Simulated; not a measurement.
## CrB: convergence with scf exx energy threshold

Crystal: CrB.

```xyz
2
Lattice="0.0000 2.0797 2.0797 2.0797 0.0000 2.0797 2.0797 2.0797 0.0000" Properties=species:S:1:pos:R:3 pbc="T T T"
Cr    2.0797    2.0797    2.0797
B     0.0000    0.0000    0.0000
```

The cell was built by a generator and needn't be a form met in nature.

```yaml
Program: an electronic-structure code
Task: convergence study
Functional: HSE06
Potentials_or_basis: built-in PAW
Cutoff: "420 eV (not typed: the program's choice for these potentials)"
k_mesh: 6 × 6 × 6
Occupations: gaussian, width 0.05 eV
Spin: collinear spin, ferromagnetic start
Starting_moments: "[3.0, 0.0] μB"
```

These are the settings of the first run; the series varies scf exx energy threshold, with any setting tied to it.

Hardware: 2 threads of Arm Neoverse V1, on a shared host.

```
scf exx energy threshold  energy less the tightest run, at zero smearing (meV/atom)  SCF cycles  CPU time (s)  peak memory (GiB)
                    0.01                                                       0.00          89            48               0.68
                   0.001                                                       0.00          83            46               0.69
                  0.0001                                                       0.00          85            47               0.68
                   1e-05                                                       0.00         101            55               0.68
                   1e-06                                                       0.00          93            50                0.7
                   1e-07                                                       0.00          98            50                0.7
```

Against the tightest run, the energy stays within 1 meV/atom from 0.01 on. The tightest run that finished is the yardstick and may itself not be fully converged.

Caveat, for the tightest run too: the k mesh is coarse (spacing up to 0.44 Å⁻¹), so the values aren't converged, least of all with exact exchange; the magnetic or orbital state may not be the lowest; a cell with one magnetic atom can't hold antiferromagnetic order, which such compounds often take.
